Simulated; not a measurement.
# CdO (CsCl type): the cost of one run

Method: DFT, at the level named in each step.

1 further run of the same task is left out (set aside as unsound or not needed).

## (1) The system as given

Symmetry: Pm-3m, No. 221, cubic system. The conventional cell has a = 2.933 Å, b = 2.933 Å, c = 2.933 Å, α = 90.00°, β = 90.00°, γ = 90.00°. Cd (site symmetry m-3m) is surrounded by 8 O at 2.54 Å. O (site symmetry m-3m) has 8 Cd at 2.54 Å as nearest neighbours.

Structure file:

```xyz
2
Lattice="2.9325 0.0000 0.0000 0.0000 2.9325 0.0000 0.0000 0.0000 2.9325" Properties=species:S:1:pos:R:3 pbc="T T T"
Cd    0.0000    0.0000    0.0000
O     1.4663    1.4663    1.4663
```

The cell was relaxed by PAW from a hypothetical start (CsCl type); it needn't be the stable phase of this composition.

Atoms are numbered in the order of the input: Cd1, O2.

## (2) No relativity, LAPW

input.yaml

```yaml
crystal:
  lattice:
    - [2.9325338615, 0.0, 0.0]
    - [0.0, 2.9325338615, 0.0]
    - [0.0, 0.0, 2.9325338615]
  atoms:
    - { symbol: Cd, position: [0.0, 0.0, 0.0] }
    - { symbol: O, position: [0.5, 0.5, 0.5] }
kpoints:
  mp_grid: { grid: [13, 13, 13] }
  band_path:
    path:
      - [0.0, 0.0, 0.0]
      - [0.0, 0.5, 0.0]
      - [0.5, 0.5, 0.0]
      - [0.0, 0.0, 0.0]
      - [0.5, 0.5, 0.5]
      - [0.0, 0.5, 0.0]
      - [0.5, 0.5, 0.5]
      - [0.5, 0.5, 0.0]
    npoints: 5
scf:
  occupations: { method: fermi_dirac, width: 0.03 }
hamiltonian:
  xc: pbe
  pseudopotentials:
    kind: all_electron
    lapw: { basis_error: 0.00025 }
    relativity: none
output:
  forces: true
  stress: true
  eigenvalues: true
```

Launch:

```
$ dft run input.yaml --threads 1 --pin off --max-ram 2048MiB --backend cpu --events-out ev --progress --plain --runs-dir out
```

**Question.** How long does this run take on 1 thread of Arm Neoverse V1, shared host, and how much memory does it need?

About 19 s, with a peak of 0.4 GiB.
